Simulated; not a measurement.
The elements of this relaxed trial crystal are hidden behind letters.

```
lattice vectors (Å)
   1.5677    0.9051    6.8116
  -1.5677    0.9051    6.8116
   0.0000   -1.8103    6.8116
fractional positions
X 0.0000 0.0000 0.0000
Z 0.7814 0.7814 0.7814
Z 0.2186 0.2186 0.2186
```

Level of theory: DFT PBE, scalar-relativistic, plane waves, PAW. Cutoff 420 eV, Γ-centred 18×18×18 mesh (3-atom cell), Gaussian smearing of 0.10 eV, no spin polarisation.

| Item | Value |
| --- | --- |
| Space group | R-3m (No. 166) |
| Conventional cell | a = 3.135 Å, c = 20.435 Å |
| Volume per atom | 19.33 Å³ |
| Density | 2.83 g/cm³ |
| Formation energy | −0.18 eV/atom |
| Gap on the 18×18×18 mesh of the 3-atom cell | 0 eV (a metal) |

Energies are uncorrected and count from the elements' standard states at the same level.

Problem. X is a d-block element of period 4 and Z is a p-block element of period 3. Which elements are they?

Solution. X = Sc, Z = Al, so the formula is ScAl2. Density times volume gives a mean mass of 2.83 × 19.33/1.6605 = 32.9 u per atom, and this set has 33.0 u. Among the elements that the hints allow, noble gases aside, only these give it. Sc has 6 Al at 2.96 Å and 6 Sc at 3.14 Å; Al has 3 Al at 2.79 Å, 3 Sc at 2.96 Å and 6 Al at 3.14 Å.

This cell was reached by moving the atoms of another relaxed cell at random and relaxing again, last within the group found; it had no such test of its own.

Wall times with 3 atoms in the input, where recorded: PBE single point (2 runs), 2.4 to 9.5 s each; PBE cell relaxation (2 runs), 2.3 to 2.8 min each. They ran on one thread of Arm Neoverse V1. Launch command: `dft run input.yaml --threads 1 --pin off --max-ram 2048MiB --backend cpu --events-out ev --progress --plain --runs-dir out`. This isn't a like-for-like benchmark. The hosts were shared, and the program was a development build.
